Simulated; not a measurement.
Input and steps of a relaxation of cell and atoms on CaMgF4 placed in the structure of NaHoF4 (space group No. 123) (r2SCAN+rVV10). The starting cell comes from a relaxation with PBEsol.

```yaml
crystal:
  lattice:
    - [3.6546389534, 0.0, 0.0]
    - [0.0, 3.6546389534, 0.0]
    - [0.0, 0.0, 5.2404810355]
  atoms:
    - { symbol: Ca, position: [0.0, 0.0, 0.0] }
    - { symbol: Mg, position: [0.5, 0.5, 0.5] }
    - { symbol: F, position: [0.5, 0.0, 0.7336012555] }
    - { symbol: F, position: [0.0, 0.5, 0.2663987445] }
    - { symbol: F, position: [0.5, 0.0, 0.2663987445] }
    - { symbol: F, position: [0.0, 0.5, 0.7336012555] }
kpoints:
  mp_grid: { grid: [6, 6, 4] }
hamiltonian:
  xc: r2scan
  dispersion: rvv10
scf:
  occupations: { method: fermi_dirac, width: 0.03 }
relax:
  f_tol: 0.01
  cell: {}
  max_steps: 120
```

The trajectory has 6 recorded frames, each with positions in Å and forces in eV/Å. The last, and any step after a large change of cell, is solved on a basis re-selected at its cell; pressure is positive in compression.

Step 1: energy 0.0 meV/atom from step 1, largest force component 0.066 eV/Å, pressure -0.88 GPa
```xyz
6
Lattice="3.6546 0.0000 0.0000 0.0000 3.6546 0.0000 0.0000 0.0000 5.2405" Properties=species:S:1:pos:R:3:forces:R:3 pbc="T T T"
Ca    0.0000    0.0000    0.0000    0.0000    0.0000    0.0000
Mg    1.8273    1.8273    2.6202    0.0000    0.0000    0.0000
F     1.8273    0.0000    3.8444    0.0000    0.0000   -0.0663
F     0.0000    1.8273    1.3961    0.0000    0.0000    0.0663
F     1.8273    0.0000    1.3961    0.0000    0.0000    0.0663
F     0.0000    1.8273    3.8444    0.0000    0.0000   -0.0663
```

Step 2: energy -0.4 meV/atom from step 1, largest force component 0.022 eV/Å, pressure -0.45 GPa
```xyz
6
Lattice="3.6471 0.0000 0.0000 0.0000 3.6471 0.0000 0.0000 0.0000 5.2381" Properties=species:S:1:pos:R:3:forces:R:3 pbc="T T T"
Ca    0.0000    0.0000    0.0000    0.0000    0.0000    0.0000
Mg    1.8236    1.8236    2.6190    0.0000    0.0000    0.0000
F     1.8236    0.0000    3.8388    0.0000    0.0000   -0.0216
F     0.0000    1.8236    1.3993    0.0000    0.0000    0.0216
F     1.8236    0.0000    1.3993    0.0000    0.0000    0.0216
F     0.0000    1.8236    3.8388    0.0000    0.0000   -0.0216
```

Step 3: energy -0.5 meV/atom from step 1, largest force component 0.003 eV/Å, pressure +0.04 GPa
```xyz
6
Lattice="3.6405 0.0000 0.0000 0.0000 3.6405 0.0000 0.0000 0.0000 5.2315" Properties=species:S:1:pos:R:3:forces:R:3 pbc="T T T"
Ca    0.0000    0.0000    0.0000    0.0000    0.0000    0.0000
Mg    1.8202    1.8202    2.6157    0.0000    0.0000    0.0000
F     1.8202    0.0000    3.8321    0.0000    0.0000   -0.0028
F     0.0000    1.8202    1.3993    0.0000    0.0000    0.0028
F     1.8202    0.0000    1.3993    0.0000    0.0000    0.0028
F     0.0000    1.8202    3.8321    0.0000    0.0000   -0.0028
```

Step 4: energy -0.4 meV/atom from step 1, largest force component 0.003 eV/Å, pressure +0.05 GPa
```xyz
6
Lattice="3.6405 0.0000 0.0000 0.0000 3.6405 0.0000 0.0000 0.0000 5.2315" Properties=species:S:1:pos:R:3:forces:R:3 pbc="T T T"
Ca    0.0000    0.0000    0.0000    0.0000    0.0000    0.0000
Mg    1.8202    1.8202    2.6157    0.0000    0.0000    0.0000
F     1.8202    0.0000    3.8321    0.0000    0.0000   -0.0028
F     0.0000    1.8202    1.3993    0.0000    0.0000    0.0028
F     1.8202    0.0000    1.3993    0.0000    0.0000    0.0028
F     0.0000    1.8202    3.8321    0.0000    0.0000   -0.0028
```

Step 5: energy -0.4 meV/atom from step 1, largest force component 0.001 eV/Å, pressure 0.00 GPa
```xyz
6
Lattice="3.6408 0.0000 0.0000 0.0000 3.6408 0.0000 0.0000 0.0000 5.2329" Properties=species:S:1:pos:R:3:forces:R:3 pbc="T T T"
Ca    0.0000    0.0000    0.0000    0.0000    0.0000    0.0000
Mg    1.8204    1.8204    2.6165    0.0000    0.0000    0.0000
F     1.8204    0.0000    3.8329    0.0000    0.0000    0.0012
F     0.0000    1.8204    1.4000    0.0000    0.0000   -0.0012
F     1.8204    0.0000    1.4000    0.0000    0.0000   -0.0012
F     0.0000    1.8204    3.8329    0.0000    0.0000    0.0012
```

Step 6: energy -0.4 meV/atom from step 1, largest force component 0.001 eV/Å, pressure -0.01 GPa
```xyz
6
Lattice="3.6408 0.0000 0.0000 0.0000 3.6408 0.0000 0.0000 0.0000 5.2329" Properties=species:S:1:pos:R:3:forces:R:3 pbc="T T T"
Ca    0.0000    0.0000    0.0000    0.0000    0.0000    0.0000
Mg    1.8204    1.8204    2.6165    0.0000    0.0000    0.0000
F     1.8204    0.0000    3.8329    0.0000    0.0000    0.0012
F     0.0000    1.8204    1.4000    0.0000    0.0000   -0.0012
F     1.8204    0.0000    1.4000    0.0000    0.0000   -0.0012
F     0.0000    1.8204    3.8329    0.0000    0.0000    0.0012
```

The walk took 4 steps and changed the volume by -0.9 %. The last SCF, on a fresh basis, lies 0.4 meV an atom below the first. Final cell: it is tetragonal, P4/mmm (No. 123); a = 3.641 Å, c = 5.233 Å in the conventional setting, 11.56 Å³ an atom. Ca has 8 F at 2.30 Å; Mg has 8 F at 2.19 Å; F has 2 Mg at 2.19 Å and 2 Ca at 2.30 Å.

Run as `dft run input.yaml --threads 2 --pin off --max-ram 2211MiB --backend cpu --events-out ev --progress --plain --runs-dir out`.

**Question.** What wall time did it need on 2 threads of Arm Neoverse V1, on a shared host, load about 0.3 per core, and how much host memory at the peak?

**Answer.** About 36 s, with a peak of 0.57 GiB.

The cell comes from a prototype generator: it can be a known phase or a hypothetical one. Spin polarisation is off.
